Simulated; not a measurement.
**How far is PAW off for RbH?**

```yaml
crystal:
  lattice:
    - [3.62192, 0.00000, 0.00000]
    - [0.00000, 3.62192, 0.00000]
    - [0.00000, 0.00000, 3.62192]
  atoms:
    - { symbol: Rb, position: [0.00000, 0.00000, 0.00000] }
    - { symbol: H, position: [0.50000, 0.50000, 0.50000] }
```

Atom numbers follow the list: Rb1, H2.

The cell was built from the CsCl type and relaxed in the same program, and has space group Pm-3m; it needn't be a known or the stable phase.

All numbers are computed: DFT, PBE, PAW with the program's default frozen-core files, scalar-relativistic; DFT, PBE, all-electron LAPW, scalar-relativistic.

For PAW: a Γ-centred 11×11×11 k mesh, Fermi–Dirac smearing of 0.08 eV, cutoff 420 eV, no spin polarisation. LAPW targets a basis error of 0.5 meV/atom. The runs share mesh, smearing and spin set-up. Plane-wave (PAW) pressures include the program's estimate of the Pulay term.

Stress and pressure are positive in compression.

Levels count from the top of the valence band.

PAW results:

| quantity | PAW |
| --- | --- |
| pressure (GPa) | -0.02 |
| band gap (eV) | 2.303 |
| highest filled level at R (eV) | 0.000 |
| lowest empty level at R (eV) | 3.412 |
| highest filled level at Γ (eV) | -2.732 |
| lowest empty level at Γ (eV) | 4.393 |
| highest filled level at M (eV) | -1.288 |
| lowest empty level at M (eV) | 4.922 |

(1) What does LAPW (all electrons) give for the same quantities?

Answers

(1) 
```
                      quantity    LAPW
                pressure (GPa)   -0.02
                 band gap (eV)   2.303
highest filled level at R (eV)   0.000
  lowest empty level at R (eV)   3.412
highest filled level at Γ (eV)  -2.732
  lowest empty level at Γ (eV)   4.393
highest filled level at M (eV)  -1.287
  lowest empty level at M (eV)   4.922
```

Run times: of two timed runs behind this (inputs of 2 atoms), the shorter needed 7.4 s of wall time and the longer 16 s, on one thread of Intel Xeon Platinum 8259CL (Skylake/Cascade Lake). Launch command: `dft run input.yaml --threads 1 --pin off --max-ram 2048MiB --backend cpu --events-out ev --progress --plain --runs-dir out`. The hosts were shared with other jobs. The program was a development build.
